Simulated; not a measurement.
**What DFT gives for LuPt2**

```
Lu Pt
1.0
    -0.08327    3.83174    3.86802
     3.64655    0.00383    3.78091
     3.58683    3.68492    0.06356
Lu Pt
2 4
Cartesian
  7.2121 3.7870 3.9433
  1.7240 1.7801 1.9420
  4.5350 4.6145 4.8429
  4.5293 2.8248 2.9237
  2.6056 2.9062 5.0638
  2.4433 4.7806 2.8947
```

Method: PBE, no spin polarisation; PAW, plane waves to 420 eV, 4×4×4 (shifted by 0, 0.5, 0 steps) mesh, fermi-dirac occupations (width 0.1285 eV), atoms fixed.

- Contacts: Pt–Pt at 2.38 Å: least valence density 0.81 e/Å³ and ELF 0.34 there. Lu–Pt at 2.89 Å: least valence density 0.27 e/Å³ and ELF 0.15 there. Lu–Lu at 3.04 Å: least valence density 0.14 e/Å³ and ELF 0.07 there. These are pseudo-fields; inside the PAW spheres they differ from the all-electron ones.
- Charges: Bader charges in e: Lu +1.58, Pt -0.87 to -0.74. In the mean Lu gives up most and Pt takes most.
- Electronic structure: It is a metal, with about 3.3 states/eV a cell as the mean within 0.25 eV of the Fermi level, mostly Pt d (46 %), Lu d (29 %) and Lu s (13 %).
- Stress: The pressure is 22.3 GPa (compression positive), so with the atoms held at these fractions the cell would first expand; the forces are large, so a full relaxation may end otherwise. The principal stresses 13.6, 24.5, 28.9 GPa differ, so its shape would change too.

Origin: a cell with some sites substituted, so it need not be a known compound. Caveats: the k mesh is coarse if the cell is a metal; atoms or cell far from equilibrium.

The run behind this (6 atoms in its input) took 1.7 min of wall time on 2 threads (processor not recorded). The program was a development build.
